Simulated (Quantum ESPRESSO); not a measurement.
## TePd: zone-centre phonons under several settings

```
Pd Te
1.0
     4.03477    0.00000    0.00000
    -2.01739    3.49422    0.00000
     0.00000    0.00000    3.93774
Pd Te
1 1
Cartesian
  0.0000 0.0000 0.0000
  2.0174 1.1647 1.9689
```

Measurements of this composition are mostly on another form, of space group No. 194.

All runs used Quantum ESPRESSO 7.5; potentials GBRV 1.5 PBEsol; k mesh 6 × 6 × 5; no spin polarisation; cutoff 612 eV; occupations cold, width 0.2 eV.

```csv
level,geometry,volume (Å³/atom),pressure (GPa),lowest optical mode without the field (cm⁻¹),highest optical mode without the field (cm⁻¹)
PBEsol,relaxed at 0 GPa,21.99,0.0,92,105
PBEsol,relaxed at 5 GPa,20.67,4.9,116,144
PBEsol,relaxed at 10 GPa,?,9.9,?,?
PBEsol,relaxed at 20 GPa,17.64,19.9,105,188
PBEsol,relaxed at 40 GPa,16.23,39.9,115,231
```

Problem. What stands in the row left open?

Solution. Volume 19.87 Å³/atom; lowest optical mode without the field 132 cm⁻¹; highest optical mode without the field 160 cm⁻¹.

Caveats: the mesh is thin for the phonons of a metal; the volume moved by over 15 % at a fixed basis, so the end points are rough; the cell is more than 3 GPa from zero pressure, which shifts response properties (some runs).

For the row left open. Caveat: the k mesh is coarse; the mesh is thin for the phonons of a metal; the volume moved by over 15 % at a fixed basis, so the end points are rough; the cell is more than 3 GPa from zero pressure, which shifts response properties.

Time and hardware: 5 timed runs behind this (PBEsol phonon) took 4.6 to 7.7 min of wall time each (median 6.9 min), on one thread of AMD EPYC 7R43 (Zen 3). The hosts were shared with other jobs, which can slow a run.
